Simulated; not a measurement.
Structure optimisation: potassium, A15

The calculation used an electronic-structure code, DFT, BLYP, plane waves (420 eV) with PAW, scalar-relativistic. The PAW files were generated under PBE, with cores re-solved for the functional.

k-point mesh 3×3×3, Fermi-Dirac smearing 0.1 eV, no spin polarisation. Cell and atoms relax.

Starting structure:

```yaml
crystal:
  lattice:
    - [8.29417, 0.00000, 0.00000]
    - [0.00000, 8.29417, 0.00000]
    - [0.00000, 0.00000, 8.29417]
  atoms:
    - { symbol: K, position: [0.00000, 0.00000, 0.00000] }
    - { symbol: K, position: [0.50000, 0.50000, 0.50000] }
    - { symbol: K, position: [0.25000, 0.00000, 0.50000] }
    - { symbol: K, position: [0.75000, 0.00000, 0.50000] }
    - { symbol: K, position: [0.50000, 0.25000, 0.00000] }
    - { symbol: K, position: [0.50000, 0.75000, 0.00000] }
    - { symbol: K, position: [0.00000, 0.50000, 0.25000] }
    - { symbol: K, position: [0.00000, 0.50000, 0.75000] }
```

Q: The pressure at the start is 0.3 GPa. By how much does the volume change?

A: From 71.32 to 76.89 Å³ per atom, 7.8 %. The final cell has a = 8.505 Å.

Q: How much energy does the relaxation gain?

A: 5.1 meV per atom.

Path of the relaxation (the plane waves are chosen anew near the end, which can shift the energy a little):

```json
{"step": "0", "E − E(final) (meV/atom)": "5.06", "V (Å³/atom)": "71.323", "P (GPa)": "0.28", "max force (eV/Å)": "0.000"}
{"step": "1", "E − E(final) (meV/atom)": "3.84", "V (Å³/atom)": "72.072", "P (GPa)": "0.24", "max force (eV/Å)": "0.000"}
{"step": "2", "E − E(final) (meV/atom)": "0.01", "V (Å³/atom)": "76.889", "P (GPa)": "0.02", "max force (eV/Å)": "0.000"}
{"step": "3", "E − E(final) (meV/atom)": "0.00", "V (Å³/atom)": "76.889", "P (GPa)": "0.02", "max force (eV/Å)": "0.000"}
```

The BLYP relaxation behind this (8 atoms in its input) took 7.1 s of wall time on 4 threads of Arm Neoverse V1, with a peak memory of 0.85 GiB. Launch command: `dft run input.yaml --threads 4 --pin off --max-ram 8192MiB --backend cpu --events-out ev --progress --plain --runs-dir out`. The host was shared with other jobs. The program was a development build.
